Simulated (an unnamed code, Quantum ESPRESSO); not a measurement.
# Tuning the work function of Ti(0001), part 2 of 9

Aim: how a monolayer of each of several elements shifts the work function of Ti(0001).

Quantum ESPRESSO 7.5; plane-wave DFT, PBE, GBRV ultrasoft pseudopotentials; geometry by the unnamed code with PAW datasets.

So far. Step 2 (Relaxation with the unnamed code, clean face): The relaxation lowers the energy by 14 meV an atom. Held were the atoms numbered 1 and 2; the forces quoted are those on the free ones.

## 3. SCF with pw.x, clean face

Open boundaries by another road: assume_isolated = 'esm' with bc1, the slab centred on z = 0.

Level of this step: plane-wave DFT, PBE, GBRV ultrasoft pseudopotentials (Quantum ESPRESSO 7.5).

Contents of clean.esm.in:

```
&control
  prefix = 'clean.esm'
  outdir = './out'
  pseudo_dir = './pseudo'
  calculation = 'scf'
  tprnfor = .true.
/
&system
  ibrav = 0
  nat = 4
  ntyp = 1
  ecutwfc = 40
  ecutrho = 200
  occupations = 'smearing'
  smearing = 'mv'
  degauss = 0.02
  assume_isolated = 'esm'
  esm_bc = 'bc1'
/
&electrons
  conv_thr = 1e-07
  mixing_beta = 0.4
  electron_maxstep = 120
  mixing_mode = 'local-TF'
/
ATOMIC_SPECIES
  Ti  47.8670  ti_pbe_v1.4.uspp.F.UPF
CELL_PARAMETERS angstrom
  2.95000000002073 0.00000000000000 0.00000000000000
  1.47500000001037 2.55477494118205 0.00000000000000
  0.00000000000000 0.00000000000000 23.02690000000000
ATOMIC_POSITIONS crystal
  Ti  0.666666666667 0.666666666667 -0.150080690351
  Ti  0.000000000000 0.000000000000 -0.048360528251
  Ti  0.666666666667 0.666666666667 0.055989324525
  Ti  -0.000000000000 0.000000000000 0.150080690351
K_POINTS automatic
  12 12 1 0 0 0
```

Started as:

```sh
OMP_NUM_THREADS=1 mpirun -n 2 pw.x -nk 2 -in clean.esm.in > clean.esm.out
```

The program printed:

```text
Program PWSCF v.7.5 starts
[citation notice left out]

     Parallel version (MPI & OpenMP), running on       2 processor cores
     Number of MPI processes:                 2
     Threads/MPI process:                     1

     MPI processes distributed on     1 nodes
[...]
Current dimensions of program PWSCF are:
     Max number of different atomic species (ntypx) = 10
     Max number of k-points (npk) =  40000
     Max angular momentum in pseudopotentials (lmaxx) =  4
     Message from routine setup:
     using ibrav=0 with symmetry is DISCOURAGED, use correct ibrav instead

     K-points division:     npool     =       2
     Subspace diagonalization in iterative solution of the eigenvalue problem:
     a serial algorithm will be used

     G-vector sticks info
     --------------------
     sticks:   dense  smooth     PW     G-vecs:    dense   smooth      PW
     Sum         433     349    109                56127    40123    7323

     Using Slab Decomposition

     bravais-lattice index     =            0
     lattice parameter (alat)  =       5.5747  a.u.
     unit-cell volume          =    1171.1344 (a.u.)^3
     number of atoms/cell      =            4
     number of atomic types    =            1
     number of electrons       =        48.00
     number of Kohn-Sham states=           29
     kinetic-energy cutoff     =      40.0000  Ry
     charge density cutoff     =     200.0000  Ry
     scf convergence threshold =      1.0E-07
     mixing beta               =       0.4000
     number of iterations used =            8  local-TF  mixing
     Exchange-correlation=  SLA  PW   PBX  PBC
                           (   1   4   3   4   0   0   0)

     Effective Screening Medium Method
     =================================
     Boundary Conditions: Vacuum-Slab-Vacuum
     total charge in unit cell        =   0.0000
     grid points for fit at edges     =        4

     celldm(1)=   5.574692  celldm(2)=   0.000000  celldm(3)=   0.000000
     celldm(4)=   0.000000  celldm(5)=   0.000000  celldm(6)=   0.000000

     crystal axes: (cart. coord. in units of alat)
               a(1) = (   1.000000   0.000000   0.000000 )
               a(2) = (   0.500000   0.866025   0.000000 )
               a(3) = (   0.000000   0.000000   7.805729 )

     reciprocal axes: (cart. coord. in units 2 pi/alat)
               b(1) = (  1.000000 -0.577350  0.000000 )
               b(2) = (  0.000000  1.154701  0.000000 )
               b(3) = (  0.000000  0.000000  0.128111 )

     PseudoPot. # 1 for Ti read from file:
     ./pseudo/ti_pbe_v1.4.uspp.F.UPF
     Pseudo is Ultrasoft + core correction, Zval = 12.0
     Generated by new atomic code, or converted to UPF format
     Using radial grid of  851 points,  6 beta functions with:
                l(1) =   0
                l(2) =   0
                l(3) =   1
                l(4) =   1
                l(5) =   2
                l(6) =   2
     Q(r) pseudized with  6 coefficients,  rinner =    1.000   1.000   1.000
                                                       1.000   1.000

     atomic species   valence    mass     pseudopotential
     Ti               12.00    47.86700     Ti( 1.00)

      6 Sym. Ops. (no inversion) found

   Cartesian axes

     site n.     atom                  positions (alat units)
         1        Ti     tau(   1) = (   1.0000000   0.5773503  -1.1714892  )
         2        Ti     tau(   2) = (   0.0000000   0.0000000  -0.3774892  )
         3        Ti     tau(   3) = (   1.0000000   0.5773503   0.4370375  )
         4        Ti     tau(   4) = (   0.0000000   0.0000000   1.1714892  )

     number of k points=    19  Marzari-Vanderbilt smearing, width (Ry)=  0.0200
                       cart. coord. in units 2pi/alat
        k(    1) = (   0.0000000   0.0000000   0.0000000), wk =   0.0138889
        k(    2) = (   0.0000000   0.0962250   0.0000000), wk =   0.0833333
        k(    3) = (   0.0000000   0.1924501   0.0000000), wk =   0.0833333
        k(    4) = (   0.0000000   0.2886751   0.0000000), wk =   0.0833333
        k(    5) = (   0.0000000   0.3849002   0.0000000), wk =   0.0833333
        k(    6) = (   0.0000000   0.4811252   0.0000000), wk =   0.0833333
        k(    7) = (   0.0000000  -0.5773503   0.0000000), wk =   0.0416667
        k(    8) = (   0.0833333   0.1443376   0.0000000), wk =   0.0833333
        k(    9) = (   0.0833333   0.2405626   0.0000000), wk =   0.1666667
        k(   10) = (   0.0833333   0.3367877   0.0000000), wk =   0.1666667
[...]
k(   19) = (   0.3333333  -0.5773503   0.0000000), wk =   0.0277778

     Dense  grid:    56127 G-vectors     FFT dimensions: (  25,  25, 200)

     Smooth grid:    40123 G-vectors     FFT dimensions: (  24,  24, 180)

     Check: negative core charge=   -0.000004

     Initial potential from superposition of free atoms

     starting charge      43.9998, renormalised to      48.0000

     negative rho (up, down):  1.139E-02 0.000E+00
     Starting wfcs are   40 randomized atomic wfcs

     Self-consistent Calculation

     iteration #  1     ecut=    40.00 Ry     beta= 0.40
     Davidson diagonalization with overlap
     ethr =  1.00E-02,  avg # of iterations =  6.4

     negative rho (up, down):  9.962E-03 0.000E+00

     total energy              =    -476.92621267 Ry
     estimated scf accuracy    <       1.96489149 Ry

     iteration #  2     ecut=    40.00 Ry     beta= 0.40
[...]
negative rho (up, down):  8.815E-03 0.000E+00

[...]
total energy              =    -476.48306456 Ry
     estimated scf accuracy    <       1.00285846 Ry

     iteration #  3     ecut=    40.00 Ry     beta= 0.40
[...]
negative rho (up, down):  8.230E-03 0.000E+00

[...]
total energy              =    -476.77538222 Ry
     estimated scf accuracy    <       0.09408080 Ry

     iteration #  4     ecut=    40.00 Ry     beta= 0.40
[...]
c_bands:  5 eigenvalues not converged
     c_bands:  2 eigenvalues not converged
     c_bands:  2 eigenvalues not converged
     c_bands:  2 eigenvalues not converged
     c_bands:  1 eigenvalues not converged
[...]
negative rho (up, down):  8.926E-03 0.000E+00

[...]
estimated scf accuracy    <       0.01378170 Ry

     iteration # 10     ecut=    40.00 Ry     beta= 0.40
[...]
c_bands:  2 eigenvalues not converged
     c_bands:  2 eigenvalues not converged
[...]
negative rho (up, down):  1.484E-02 0.000E+00

[...]
total energy              =    -476.85886067 Ry
     estimated scf accuracy    <       0.00731248 Ry

     iteration # 11     ecut=    40.00 Ry     beta= 0.40
[...]
c_bands:  4 eigenvalues not converged
     c_bands:  1 eigenvalues not converged
     c_bands:  1 eigenvalues not converged
     c_bands:  2 eigenvalues not converged
[...]
negative rho (up, down):  1.214E-02 0.000E+00

[...]
total energy              =    -476.86173427 Ry
     estimated scf accuracy    <       0.00940510 Ry

     iteration # 12     ecut=    40.00 Ry     beta= 0.40
[...]
c_bands:  2 eigenvalues not converged
     c_bands:  2 eigenvalues not converged
[...]
negative rho (up, down):  1.203E-02 0.000E+00

[...]
total energy              =    -476.86132236 Ry
     estimated scf accuracy    <       0.01107890 Ry

     iteration # 13     ecut=    40.00 Ry     beta= 0.40
[...]
negative rho (up, down):  1.344E-02 0.000E+00

[...]
total energy              =    -476.85998915 Ry
     estimated scf accuracy    <       0.01006698 Ry

     iteration # 14     ecut=    40.00 Ry     beta= 0.40
[...]
negative rho (up, down):  1.057E-02 0.000E+00

[...]
total energy              =    -476.86031985 Ry
     estimated scf accuracy    <       0.00132928 Ry

[...]
iteration # 20     ecut=    40.00 Ry     beta= 0.40
[...]
c_bands:  2 eigenvalues not converged
     c_bands:  1 eigenvalues not converged
[...]
negative rho (up, down):  6.799E-03 0.000E+00

[...]
total energy              =    -476.86269469 Ry
     estimated scf accuracy    <       0.00002111 Ry

     iteration # 21     ecut=    40.00 Ry     beta= 0.40
[...]
c_bands:  1 eigenvalues not converged
[...]
negative rho (up, down):  6.608E-03 0.000E+00

[...]
total energy              =    -476.86275237 Ry
     estimated scf accuracy    <       0.00003481 Ry

     iteration # 22     ecut=    40.00 Ry     beta= 0.40
[...]
c_bands:  1 eigenvalues not converged
[...]
negative rho (up, down):  6.351E-03 0.000E+00

[...]
total energy              =    -476.86289944 Ry
     estimated scf accuracy    <       0.00001509 Ry

     iteration # 23     ecut=    40.00 Ry     beta= 0.40
[...]
c_bands:  1 eigenvalues not converged
[...]
negative rho (up, down):  6.323E-03 0.000E+00

[...]
total energy              =    -476.86293558 Ry
     estimated scf accuracy    <       0.00000590 Ry

     iteration # 24     ecut=    40.00 Ry     beta= 0.40
[...]
c_bands:  1 eigenvalues not converged
[...]
negative rho (up, down):  6.325E-03 0.000E+00

[...]
total energy              =    -476.86297487 Ry
     estimated scf accuracy    <       0.00000409 Ry

     iteration # 25     ecut=    40.00 Ry     beta= 0.40
[...]
c_bands:  1 eigenvalues not converged
[...]
negative rho (up, down):  6.225E-03 0.000E+00

[...]
total energy              =    -476.86306201 Ry
     estimated scf accuracy    <       0.00000192 Ry

     iteration # 26     ecut=    40.00 Ry     beta= 0.40
[...]
c_bands:  2 eigenvalues not converged
[...]
negative rho (up, down):  6.181E-03 0.000E+00

[...]
total energy              =    -476.86310223 Ry
     estimated scf accuracy    <       0.00000045 Ry

     iteration # 27     ecut=    40.00 Ry     beta= 0.40
[...]
c_bands:  2 eigenvalues not converged
[...]
negative rho (up, down):  6.192E-03 0.000E+00

[...]
End of self-consistent calculation

          k = 0.0000 0.0000 0.0000 (  5031 PWs)   bands (ev):

   -61.4041 -61.3212 -61.2037 -61.0943 -37.8529 -37.7804 -37.4586 -37.3697
   -37.3697 -37.2950 -37.2950 -37.1964 -37.1907 -37.1907 -37.0993 -37.0993
   -10.1887  -9.2437  -8.0427  -7.2382  -4.6783  -4.4524  -4.0156  -3.9313
    -3.8006  -3.7948  -3.7255  -3.7247  -3.6278

          k = 0.0000 0.0962 0.0000 (  5051 PWs)   bands (ev):

   -61.3993 -61.3157 -61.1992 -61.0909 -37.8421 -37.7750 -37.4692 -37.3946
   -37.3770 -37.3292 -37.3032 -37.2262 -37.1977 -37.1850 -37.1255 -37.1047
   -10.0001  -9.0621  -7.8691  -7.0741  -4.7398  -4.4837  -4.1888  -4.0921
    -3.8910  -3.7966  -3.6958  -3.6384  -3.6157

          k = 0.0000 0.1925 0.0000 (  5028 PWs)   bands (ev):

   -61.3862 -61.3008 -61.1869 -61.0816 -37.8129 -37.7613 -37.5193 -37.4599
   -37.3969 -37.3957 -37.3254 -37.3012 -37.2166 -37.1952 -37.1826 -37.1197
    -9.4613  -8.5527  -7.3949  -6.6366  -4.9822  -4.7137  -4.5810  -4.2789
    -4.1742  -4.0070  -3.7313  -3.4791  -3.4746

          k = 0.0000 0.2887 0.0000 (  5024 PWs)   bands (ev):

   -61.3682 -61.2803 -61.1699 -61.0691 -37.7754 -37.7472 -37.6160 -37.5631
   -37.4500 -37.4240 -37.3901 -37.3555 -37.2680 -37.2421 -37.1971 -37.1404
    -8.6608  -7.8419  -6.8118  -6.1541  -5.3208  -5.0422  -4.9320  -4.5726
    -4.4245  -4.0446  -3.7682  -3.5807  -3.4349

          k = 0.0000 0.3849 0.0000 (  5008 PWs)   bands (ev):

   -61.3501 -61.2596 -61.1527 -61.0568 -37.7595 -37.7430 -37.7113 -37.6680
   -37.5159 -37.4510 -37.4475 -37.3853 -37.3163 -37.2673 -37.2184 -37.1612
    -7.7780  -7.1930  -6.5267  -6.0527  -5.5822  -5.2888  -5.1558  -4.4602
    -4.3519  -3.9798  -3.6678  -3.5814  -3.5554

          k = 0.0000 0.4811 0.0000 (  4984 PWs)   bands (ev):

   -61.3369 -61.2443 -61.1400 -61.0479 -37.8083 -37.7718 -37.7533 -37.7119
   -37.5571 -37.4706 -37.4696 -37.4069 -37.3366 -37.2857 -37.2405 -37.1765
    -7.1102  -6.8489  -6.5656  -6.2431  -5.7717  -5.4499  -5.1877  -4.3390
    -4.0862  -3.7096  -3.5501  -3.4159  -3.1796

[...]
the Fermi energy is    -4.4293 ev

!    total energy              =    -476.86308327 Ry
     estimated scf accuracy    <       0.00000008 Ry
     smearing contrib. (-TS)   =      -0.00382729 Ry
     internal energy E=F+TS    =    -476.85925598 Ry

     The total energy is F=E-TS. E is the sum of the following terms:
     one-electron contribution =    5975.02725784 Ry
     hartree contribution      =   -3003.05932197 Ry
     xc contribution           =     -71.98107638 Ry
     ewald contribution        =   -3376.84611546 Ry

     convergence has been achieved in  27 iterations

     negative rho (up, down):  6.192E-03 0.000E+00

     Forces acting on atoms (cartesian axes, Ry/au):

     atom    1 type  1   force =     0.00000000    0.00000000    0.02545577
     atom    2 type  1   force =     0.00000000    0.00000000   -0.02594590
     atom    3 type  1   force =     0.00000000    0.00000000    0.00216748
     atom    4 type  1   force =     0.00000000    0.00000000   -0.00128921

     Total force =     0.036436     Total SCF correction =     0.000938

[...]
=------------------------------------------------------------------------------=
   JOB DONE.
=------------------------------------------------------------------------------=
[...]
```

Numbers from this step:

* free energy: -6488.0528 eV
* Fermi energy: -4.429 eV
* vacuum line at the lower end of the cell, over the Fermi level: 4.447 eV
* vacuum line at the upper end of the cell, over the Fermi level: 4.412 eV

Electrostatic potential energy of an electron; zero at the Fermi level. Potential energy, planar mean against z:

z (Å), potential energy, planar mean (eV) and a bar from the least value:
```
    -11.5        4.4 ##############################
    -11.0        4.4 ##############################
    -10.5        4.4 ##############################
    -10.0        4.4 ##############################
     -9.5        4.4 ##############################
     -9.0        4.4 ##############################
     -8.5        4.4 ##############################
     -8.0        4.4 ##############################
     -7.5        4.4 ##############################
     -7.0        4.4 ##############################
     -6.5        4.4 ##############################
     -6.0        4.2 ##############################
     -5.5        3.8 #############################
     -5.0        2.7 ############################
     -4.5       -0.3 ########################
     -4.0       -9.1 #############
     -3.5      -19.4 
     -3.0      -11.1 ##########
     -2.5       -1.1 #######################
     -2.0       -1.7 ######################
     -1.5      -13.0 ########
     -1.0      -18.6 #
     -0.5       -6.9 ################
      0.0       -0.2 ########################
      0.5       -3.1 ####################
      1.0      -15.4 #####
      1.5      -17.3 ###
      2.0       -4.8 ##################
      2.5       -1.8 ######################
      3.0      -11.1 ##########
      3.5      -19.3 
      4.0       -9.2 #############
      4.5       -0.3 ########################
      5.0        2.6 ############################
      5.5        3.8 #############################
      6.0        4.2 ##############################
      6.5        4.3 ##############################
      7.0        4.4 ##############################
      7.5        4.4 ##############################
      8.0        4.4 ##############################
      8.5        4.4 ##############################
      9.0        4.4 ##############################
      9.5        4.4 ##############################
     10.0        4.4 ##############################
     10.5        4.4 ##############################
     11.0        4.4 ##############################
```

The vacuum levels are read from the outermost 0.7 Å of the cell on either side.

The run needed 27 iterations to bring the estimated error under 1e-07 Ry; the largest force on any atom, held or free, is 0.67 eV/Å.

Inside the slab this potential holds the local part of the pseudopotentials, which can be repulsive at the nuclei; only its value in the vacuum has a meaning of its own.

(Part 2 of 9 ends here.)

[Logs are printed without paths, hosts, clocks, repeated set-up lines and the standing remarks that a program may print on its own settings, such as how far it seeks lower states.]

[Hosts, paths, dates, database ids (printed as entryN), source tags and the programs' standing remarks are cut or masked in the printed files.]

[Maps of the electrostatic potential energy from the unnamed code leave out the sawtooth potential of an applied field or a dipole correction, so their vacuum need not be flat; planar profiles and work functions include it.]
